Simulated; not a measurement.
# ThP (WC type): how the settings move a single-point run

Question: which choices in the input matter for ThP (WC type)?

Program: an electronic-structure code. Level of theory: reference: DFT r2SCAN, scalar-relativistic, plane waves, PAW. These are calculated values, not measurements.

1 further run of the same task is left out (it didn't finish).

### 1 The structure to begin with

Symmetry: P-6m2, No. 187, hexagonal system. Conventional cell: a = 3.966 Å, b = 3.966 Å, c = 3.756 Å, α = 90.00°, β = 90.00°, γ = 120.00°. Th (site symmetry -6m2) is surrounded by 6 P at 2.96 Å. P (site symmetry -6m2) has 6 Th at 2.96 Å as nearest neighbours.

As a file:

```cif
data_structure
_symmetry_space_group_name_H-M 'P 1'
_symmetry_Int_Tables_number 1
_cell_length_a 3.9657
_cell_length_b 3.9657
_cell_length_c 3.7561
_cell_angle_alpha 90.000
_cell_angle_beta 90.000
_cell_angle_gamma 120.000
_cell_volume 51.16
loop_
_atom_site_label
_atom_site_type_symbol
_atom_site_fract_x
_atom_site_fract_y
_atom_site_fract_z
_atom_site_occupancy
Th1 Th 0.00000 0.00000 0.00000 1
P1 P 0.66667 0.33333 0.50000 1
```

### 2 Reference

The input, input.yaml:

```yaml
crystal:
  lattice:
    - [3.9657426356, 0.0, 0.0]
    - [-1.9828713178, 3.4344338673, 0.0]
    - [0.0, 0.0, 3.7561465523]
  atoms:
    - { symbol: Th, position: [0.0, 0.0, 0.0] }
    - { symbol: P, position: [0.6666666667, 0.3333333333, 0.5] }
basis:
  ecutwfc: 500
  ecutrho_ratio: 4
kpoints:
  mp_grid: { grid: [10, 10, 10] }
  band_path:
    path:
      - [[0.0, 0.0, 0.0], [0.5, 0.0, 0.0], [0.33333333, 0.33333333, 0.0], [0.0, 0.0, 0.0], [0.0, 0.0, 0.5], [0.5, 0.0, 0.5], [0.33333333, 0.33333333, 0.5], [0.0, 0.0, 0.5]]
      - [[0.5, 0.0, 0.5], [0.5, 0.0, 0.0]]
      - [[0.33333333, 0.33333333, 0.5], [0.33333333, 0.33333333, 0.0]]
    npoints: 14
hamiltonian:
  xc: r2scan
scf:
  occupations: { method: gaussian, width: 0.05 }
  n_extra_bands: 12
output:
  forces: true
  stress: true
  eigenvalues: true
  populations: true
  hubbard: { sites: [{ species: Th, l: f }] }
  dos: { projected: true, de: 0.02, nscf_kmesh: { grid: [15, 15, 15] } }
  bader: true
  write_density: true
  write_potential: true
  elf: true
  volumetric_format: npy
```

Run with:

```sh
$ dft run input.yaml --threads 2 --pin off --max-ram 3072MiB --backend cpu --events-out ev --progress --plain --runs-dir out
```

### 3 Changing settings: mp_grid.grid [8, 8, 8], hubbard.sites [{species: Th, l: f, u_eff: 6.0}], hubbard.double_counting amf

The input, input.yaml:

```yaml
crystal:
  lattice:
    - [3.9657426356, 0.0, 0.0]
    - [-1.9828713178, 3.4344338673, 0.0]
    - [0.0, 0.0, 3.7561465523]
  atoms:
    - { symbol: Th, position: [-3.700743415525e-17, 0.0, 0.0] }
    - { symbol: P, position: [0.6666666666667, 0.3333333333333, 0.5] }
basis:
  ecutwfc: 500
  ecutrho_ratio: 4
kpoints:
  mp_grid: { grid: [8, 8, 8] }
hamiltonian:
  xc: r2scan
  hubbard: { sites: [{ species: Th, l: f, u_eff: 6.0 }], double_counting: amf }
scf:
  occupations: { method: gaussian, width: 0.05 }
output:
  forces: true
  stress: true
```

### 4 Variant: symmetry.detect false, ecutwfc 250 eV, eigensolver.kind davidson

The input, input.yaml:

```yaml
crystal:
  lattice:
    - [3.9657426356, 0.0, 0.0]
    - [-1.9828713178, 3.4344338673, 0.0]
    - [0.0, 0.0, 3.7561465523]
  atoms:
    - { symbol: Th, position: [-3.700743415525e-17, 0.0, 0.0] }
    - { symbol: P, position: [0.6666666666667, 0.3333333333333, 0.5] }
  symmetry: { detect: false }
basis:
  ecutwfc: "250 eV"
  ecutrho_ratio: 4
kpoints:
  mp_grid: { grid: [10, 10, 10] }
hamiltonian:
  xc: r2scan
scf:
  occupations: { method: gaussian, width: 0.05 }
  eigensolver: { kind: davidson }
output:
  forces: true
  stress: true
  write_density: true
  write_potential: true
  elf: true
  volumetric_format: npy
```

### 5 Variant: xc_grid 2, hubbard.sites [{species: Th, l: f, u_eff: 3.0}], hubbard.double_counting amf

The input, input.yaml:

```yaml
crystal:
  lattice:
    - [3.9657426356, 0.0, 0.0]
    - [-1.9828713178, 3.4344338673, 0.0]
    - [0.0, 0.0, 3.7561465523]
  atoms:
    - { symbol: Th, position: [-3.700743415525e-17, 0.0, 0.0] }
    - { symbol: P, position: [0.6666666666667, 0.3333333333333, 0.5] }
basis:
  ecutwfc: 500
  ecutrho_ratio: 4
  xc_grid: 2
kpoints:
  mp_grid: { grid: [10, 10, 10] }
hamiltonian:
  xc: r2scan
  hubbard: { sites: [{ species: Th, l: f, u_eff: 3.0 }], double_counting: amf }
scf:
  occupations: { method: gaussian, width: 0.05 }
output:
  forces: true
  stress: true
```

### 6 Changed: ecutwfc 29.4 Ry

The input, input.yaml:

```yaml
crystal:
  lattice:
    - [3.9657426356, 0.0, 0.0]
    - [-1.9828713178, 3.4344338673, 0.0]
    - [0.0, 0.0, 3.7561465523]
  atoms:
    - { symbol: Th, position: [-3.700743415525e-17, 0.0, 0.0] }
    - { symbol: P, position: [0.6666666666667, 0.3333333333333, 0.5] }
basis:
  ecutwfc: "29.4 Ry"
  ecutrho_ratio: 4
kpoints:
  mp_grid: { grid: [10, 10, 10] }
hamiltonian:
  xc: r2scan
scf:
  occupations: { method: gaussian, width: 0.05 }
output:
  forces: true
  stress: true
```

### 7 A further run, with the input changed

The input, input.yaml:

```yaml
crystal:
  lattice:
    - [3.9657426356, 0.0, 0.0]
    - [-1.9828713178, 3.4344338673, 0.0]
    - [0.0, 0.0, 3.7561465523]
  atoms:
    - { symbol: Th, position: [-3.700743415525e-17, 0.0, 0.0] }
    - { symbol: P, position: [0.6666666666667, 0.3333333333333, 0.5] }
basis:
  ecutwfc: 500
  ecutrho_ratio: 4
kpoints:
  mp_grid: { grid: [10, 10, 10] }
hamiltonian:
  xc: r2scan
scf:
  occupations: { method: gaussian, width: 0.01 }
  n_extra_bands: 4
  convergence: { dr2_threshold: 0.0001 }
output:
  forces: true
  stress: true
```

(Steps that only read results are left out.)

Before running it: what results should come out? Wanted: for each run, ending; energy change; pressure; gap; force.

**Answer**, as computed:

```csv
run,ending,energy change,pressure (GPa),gap (eV),force (eV/Å),cycles,time
reference,converged,0,0.0,0.00,0.00,8,40 s
"1: mp_grid.grid [8, 8, 8], hubbard.sites [{species: Th, l: f, u_eff: 6.0}], hubbard.double_counting amf",converged,-2.0 meV/atom (U changed: no physical gain or loss),0.1,0.00,0.00,7,6 s
"2: symmetry.detect false, ecutwfc 250 eV, eigensolver.kind davidson",converged,+295.9 meV/atom,0.4,0.00,0.00,8,26 s
"3: xc_grid 2, hubbard.sites [{species: Th, l: f, u_eff: 3.0}], hubbard.double_counting amf",converged,-0.7 meV/atom (U changed: no physical gain or loss),0.0,0.00,0.00,7,9 s
4: ecutwfc 29.4 Ry,converged,+1.6 meV/atom,0.0,0.00,0.00,7,5.3 s
"5: occupations.width 0.01, n_extra_bands 4, dr2_threshold 0.0001",converged,+0.1 meV/atom (σ→0),0.0,0.00,0.00,6,7.1 s
```

Times don't compare one to one where runs were asked for different outputs or read a saved state (see the inputs); cycles may leave out searches for a lower state.

Residual by cycle in the longest SCF loop of each run; runs are numbered as in the table. The quantity is the density residual dr2, in eV.

```csv
cycle,reference,run 1,run 2,run 3,run 4,run 5
1,0.0431,0.84,0.0702,0.877,0.0435,0.0444
2,0.0147,0.296,0.0228,0.309,0.0145,0.0068
3,0.00157,0.00156,0.00262,0.00175,0.00151,0.00161
4,1.6e-4,2.8e-4,1.7e-4,3.3e-4,1.7e-4,2.5e-4
5,1.4e-5,2.7e-5,1.9e-5,3.6e-5,1.6e-5,2.0e-5
6,1.1e-6,4.2e-7,2.4e-6,4.8e-7,1.1e-6,1.7e-6
7,1.0e-7,5.2e-8,4.3e-7,4.7e-8,7.6e-8,-
8,7.2e-9,-,1.9e-8,-,-,-
```

What this shows: Runs 2 and 4 ran under the cutoff that the potentials recommend, as the log warns, so basis error is mixed into their values. A changed U is a change of model: its shifts are not errors of convergence.

Run times: 6 timed runs behind this (inputs of 2 atoms) took 5.3 to 40 s of wall time each (median 8.1 s), on 2 threads of Arm Neoverse V1. Among them: r2SCAN single point, 40 s. The hosts were shared, and the program was a development build.
